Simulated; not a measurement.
Level of theory: DFT PBE, scalar-relativistic, plane waves, PAW. Settings: cutoff 420 eV, Γ-centred meshes spaced at most about 0.3 Å⁻¹ (2π included), Gaussian smearing. No spin polarisation.

Energies over the elements count from the elements' standard structures at the same level (O₂ as a molecule), with no fitted energy shifts.

All energies are static (0 K, no zero-point motion). The comparison covers the computed candidates alone. Kohn–Sham gaps at this level usually fall short of measured ones.

A search for CaO gave 13 distinct relaxed structures, 2 of them from databases. Coordination counts O atoms around Ca (those within 1.25 times the shortest such distance or 1.15 times the sum of covalent radii).

Problem. What is the best candidate for CaO?

Solution. The one with the rock salt type, space group Fm-3m (No. 225), reached from: a measured cell (COD). It has a = 4.831 Å, 14.1 Å³/atom, a gap of 3.66 eV on the mesh. Around Ca lie 6 O at 2.42 Å; around O lie 6 Ca at 2.42 Å. Its energy over the elements is −2.947 eV/atom. It is a structure that the Crystallography Open Database (COD) lists.

Space group Fm-3m (No. 225). a = 4.831 Å, b = 4.831 Å, c = 4.831 Å, α = 90.00°, β = 90.00°, γ = 90.00°
```json
{"atom": "Ca", "site": "4a", "symmetry": "m-3m", "x": "0.0000", "y": "0.0000", "z": "0.0000"}
{"atom": "O", "site": "4b", "symmetry": "m-3m", "x": "0.5000", "y": "0.0000", "z": "0.0000"}
```

Problem. How much higher is the P-6m2 structure with 14.1 Å³/atom and coordination Ca 6 (reached from: 6-connected net, two elements alternating)?

Solution. 251 meV/atom. It has the tungsten carbide type. Its gap on the mesh is 3.33 eV.

Problem. How much higher is the P6_3/mmc structure with 16.7 Å³/atom and coordination Ca 5 (reached from: a Materials Project cell)?

Solution. 65 meV/atom. Its gap on the mesh is 3.14 eV.
